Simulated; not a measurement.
Cu Kα1 powder pattern (kinematic, no thermal factors).
```tsv
2θ (°)	relative intensity
14.75	9
19.16	7
24.27	6
27.16	73
27.30	72
29.75	1
31.04	3
31.16	3
35.63	100
38.89	25
40.72	1
40.82	10
41.80	3
43.61	5
46.28	1
49.61	3
49.72	1
53.68	44
53.84	43
56.02	12
56.32	12
61.79	10
63.41	10
63.62	9
64.69	1
64.83	1
65.71	1
68.31	27
68.75	9
68.82	9
71.59	2
75.46	8
78.66	1
81.30	7
81.69	7
83.48	6
88.19	6
88.44	6
89.56	3
```

The pattern is computed from a structure relaxed with DFT PBE, scalar-relativistic, plane waves, PAW. No spin polarisation. Its elements are O, Ru, Ti.

Problem. Give the structure.

Solution. TiRu3O8.
Space group Cmmm (No. 65). a = 6.529 Å, b = 6.561 Å, c = 6.000 Å, α = 90.00°, β = 90.00°, γ = 90.00°
| atom | site | symmetry | x | y | z |
| --- | --- | --- | --- | --- | --- |
| Ti | 2b | mmm | 0.5000 | 0.0000 | 0.0000 |
| Ru | 4k | mm2 | 0.0000 | 0.0000 | 0.7422 |
| Ru | 2c | mmm | 0.5000 | 0.0000 | 0.5000 |
| O | 8n | m.. | 0.5000 | 0.8007 | 0.7545 |
| O | 4g | 2mm | 0.1891 | 0.0000 | 0.0000 |
| O | 4h | 2mm | 0.2067 | 0.0000 | 0.5000 |

A pattern alone doesn't exclude other cells with like lines; this is the one computed.

The structure comes from a generated guess; another structure or a mixture of phases may lie lower.

Wall-clock times with 12 atoms in the input, where recorded: PBE single point, 40 s; PBE cell relaxation, 67 s. They ran on 4 threads of Arm Neoverse V2. Launch command: `dft run input.yaml --threads 4 --pin off --max-ram 8192MiB --backend cpu --events-out ev --progress --plain --runs-dir out`. This isn't a like-for-like benchmark. The hosts were shared with other jobs. The program was a development build.
